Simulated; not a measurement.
## GaS$_{3}$: computed properties

Theory: DFT PBE, scalar-relativistic, plane waves, PAW.

Plane waves to 420 eV, a k mesh through Γ of 12×12×6 on the computed 8-atom cell and Gaussian smearing (0.10 eV); no spin polarisation.

The structure is relaxed at this level of theory with its symmetry kept, and needn't be the ground state of this composition.

```xyz
8
Lattice="5.0074 0.0000 0.0000 -2.5037 4.3365 0.0000 0.0000 0.0000 6.5753" Properties=species:S:1:pos:R:3 pbc="T T T"
Ga    0.0000    0.0000    3.2877
Ga    0.0000    0.0000    0.0000
S     3.0968    0.0000    4.9315
S     1.5484    2.6819    1.6438
S     1.9107    0.0000    1.6438
S     0.9553    1.6547    4.9315
S    -1.5484    2.6819    4.9315
S    -0.9553    1.6547    1.6438
```

Task: Formation energy from the elements' standard states (uncorrected)?

Result: +0.137 eV/atom.

Task: Kohn–Sham band gap?

Result: none (metal).

Task: Density of states at the Fermi level?

Result: 4.4 states/eV per cell.

Task: Orbital (Löwdin) character within 0.5 eV of the Fermi level?

Result: S 3p 85 %.

Task: Bader charge by site (e)?

Result: Ga (2 in the cell) 1.14, S (6 in the cell) -0.38.

Another cell of GaS3 relaxed alike, in P1, lies 0.40 eV/atom lower, so this cell isn't the stable form at this level.

The cell was found from a structure generator's guess, not taken from experiment. Löwdin shares on free-atom orbitals overweight diffuse shells.

Wall-clock times with 8 atoms in the input, where recorded: PBE single point, 83 s; PBE cell relaxation (2 runs), 56 s to 8.1 min each. They ran on one thread of Intel Xeon 6975P-C (Granite Rapids). Launch command: `dft run input.yaml --threads 1 --pin off --max-ram 2560MiB --backend cpu --events-out ev --progress --plain --runs-dir out`. Each time covers all that its run computed. The hosts were shared, so the times are rough. The program was a development build.
